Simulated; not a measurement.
A crystal relaxed with r2SCAN has space group Pmm2 (No. 25) and a = 4.567 Å, b = 9.131 Å, c = 6.452 Å.

| atom | site | x | y | z |
| --- | --- | --- | --- | --- |
| Xx | 1a | 0.0000 | 0.0000 | 0.9990 |
| Sb | 1c | 0.5000 | 0.0000 | 0.2259 |
| In | 2h | 0.5000 | 0.2426 | 0.5000 |
| Sb | 2g | 0.0000 | 0.2395 | 0.7584 |
| In | 1b | 0.0000 | 0.5000 | 0.0006 |
| Sb | 1d | 0.5000 | 0.5000 | 0.2577 |

The r2SCAN gap is direct at Γ: 0.47 eV. With PBE the gap is 0.02 eV and direct, at Γ. (This is within a few times the smearing of 0.02 eV, so the filling near the edges can be smeared.) Meshes: r2SCAN 6×4×4, PBE 6×4×4.

Q: Which element is Xx?
A. Tl
B. Ga
C. B
D. Al

A: D. Xx is Al: AlIn3Sb4, ordered on the zincblende lattice (Pmm2) with 8 atoms a cell. Al is surrounded by 4 Sb at 2.68–2.71 Å; Sb is surrounded by 2 Al at 2.71 Å and 2 In at 2.83 Å; In is surrounded by 4 Sb at 2.82–2.83 Å; Sb is surrounded by 1 Al at 2.68 Å and 3 In at 2.83–2.85 Å; In is surrounded by 4 Sb at 2.82–2.85 Å; Sb is surrounded by 4 In at 2.82 Å.

These are computed values for a spin-unpolarised cell that may be hypothetical; none is a measurement.

No spin-orbit coupling is included; it can move band edges with weight on the heavy atoms by tenths of an eV.

Gaps or overlaps of about a tenth of an eV are at the limit of these meshes: between the points read a gap can be smaller or closed.

Wall time of the runs with 8 atoms in the input: r2SCAN single point, 44 s; PBE band structure, 47 s; PBE relaxation, 80 s; r2SCAN relaxation, 2.8 min. They ran on 4 threads of Arm Neoverse V1. Launch command: `dft run input.yaml --threads 4 --pin off --max-ram 6451MiB --backend cpu --events-out ev --progress --plain --runs-dir out`. Each time covers all that its run computed. The hosts were shared, so the times are rough. The program was a development build.
